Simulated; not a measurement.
# CsRe: the effect of functional

The system is CsRe.

```xyz
2
Lattice="0.0000 3.4223 3.4223 3.4223 0.0000 3.4223 3.4223 3.4223 0.0000" Properties=species:S:1:pos:R:3 pbc="T T T"
Cs    1.7112    1.7112    1.7112
Re    3.4223    3.4223    3.4223
```

The cell was built by a generator and needn't be a form met in nature.

Alike in all runs:

- Program: an electronic-structure code
- Task: band structure
- Potentials or basis: built-in PAW
- k mesh: 7 × 7 × 7
- Occupations: fermi-dirac, width 0.05 eV
- Spin: no spin polarisation

```tsv
functional	cutoff	pressure (GPa)
LDA	420 eV (not typed: the program's choice for these potentials)	-4.6
PBE	420 eV (not typed: the program's choice for these potentials)	?
PBEsol	420 eV (not typed: the program's choice for these potentials)	-3.7
RPBE	420 eV (not typed: the program's choice for these potentials)	-0.2
revPBE	420 eV (not typed: the program's choice for these potentials)	-0.6
BLYP	420 eV (not typed: the program's choice for these potentials)	1.5
r2SCAN	500 eV (not typed: the program's choice for these potentials)	-2.1
```

Q: What does the run with functional PBE give?

A: Pressure -1.5 GPa.

Caveats: the PAW data sets come from PBE, with cores solved anew for the run's functional, which leaves a small shift of forces and pressure (some runs).

Wall-clock times with 2 atoms in the input: PBEsol band structure, 5.3 s; PBE band structure, 5.3 s; BLYP band structure, 5.3 s; RPBE band structure, 5.5 s; revPBE band structure, 7.5 s; LDA band structure, 7.6 s; r2SCAN band structure, 10 s. They ran on 2 threads of Arm Neoverse V2. The times give a sense of scale, and aren't a controlled comparison. The hosts were shared, and the program was a development build.
